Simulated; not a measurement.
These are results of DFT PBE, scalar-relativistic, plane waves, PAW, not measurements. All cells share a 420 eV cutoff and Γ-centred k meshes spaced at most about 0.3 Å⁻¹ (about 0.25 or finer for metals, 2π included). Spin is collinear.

Each guess is relaxed in cell and atoms at zero pressure, on a coarse mesh first where it starts far from rest and then on a converged one. The steps can't lower the symmetry of the start, but it can rise. Energies are static (0 K, no zero-point motion).

Two unrelaxed guesses for PdPtCl4:

A.

```yaml
crystal:
  lattice:
    - [0.00000, 4.04790, 4.04790]
    - [4.04790, 0.00000, 4.04790]
    - [4.04790, 4.04790, 0.00000]
  atoms:
    - { symbol: Pd, position: [0.75000, 0.75000, 0.75000] }
    - { symbol: Pt, position: [0.00000, 0.00000, 0.00000] }
    - { symbol: Cl, position: [0.87153, 0.37616, 0.37616] }
    - { symbol: Cl, position: [0.37616, 0.37616, 0.37616] }
    - { symbol: Cl, position: [0.37616, 0.87153, 0.37616] }
    - { symbol: Cl, position: [0.37616, 0.37616, 0.87153] }
```

B.

```yaml
crystal:
  lattice:
    - [2.93554, -3.51548, 0.00000]
    - [2.93554, 3.51548, 0.00000]
    - [0.00000, 0.00000, 5.88106]
  atoms:
    - { symbol: Pd, position: [0.00000, 0.00000, 0.00000] }
    - { symbol: Pt, position: [0.50000, 0.50000, 0.50000] }
    - { symbol: Cl, position: [0.60477, 0.39523, 0.00000] }
    - { symbol: Cl, position: [0.10487, 0.89513, 0.50000] }
    - { symbol: Cl, position: [0.89513, 0.10487, 0.50000] }
    - { symbol: Cl, position: [0.39523, 0.60477, 0.00000] }
```

Task: Where do they end, and which end is lower?

Result: B ends lower, by 0.97 eV/atom. A: F-43m at 22.1 Å³/atom → F-43m at 20.7 Å³/atom; B: Cmmm at 20.2 Å³/atom → Cmmm at 38.7 Å³/atom. Counting Cl atoms around Pd and Pt (those within 1.25 times the shortest such distance or 1.15 times the sum of covalent radii; the shortest distance is added where it is long for a bond), the end of A has Pd 12 from 3.3 Å, Pt 12 from 3.3 Å and the end of B has Pd 2, Pt 2. End of A. Conventional cell: a = 7.923 Å. Pd has 12 Cl at 3.29 Å and 4 Pt at 3.43 Å; Pt has 12 Cl at 3.28 Å and 4 Pd at 3.43 Å; Cl has 6 Cl at 2.80 Å, 3 Pt at 3.28 Å and 3 Pd at 3.29 Å. End of B. Conventional cell: a = 7.379 Å, b = 7.980 Å, c = 7.886 Å. Pd is surrounded by 2 Cl at 2.21 Å; Pt has 2 Cl at 2.16 Å; Cl on its first site has 1 Pd at 2.21 Å; 1 more site not described.

Ends held by symmetry can be saddle points. Even the lowest of the cells shown lies +0.20 eV/atom against the elements. No dispersion correction is applied, so the spacing and binding between layers, chains or molecules are poorly described (Cmmm), and this can change margins and order among such cells. Spin–orbit coupling, which can matter for Pt, is left out. The magnetic state reached may not be the lowest. Some types were kept out of the candidates beforehand, so the set may lack a known form.
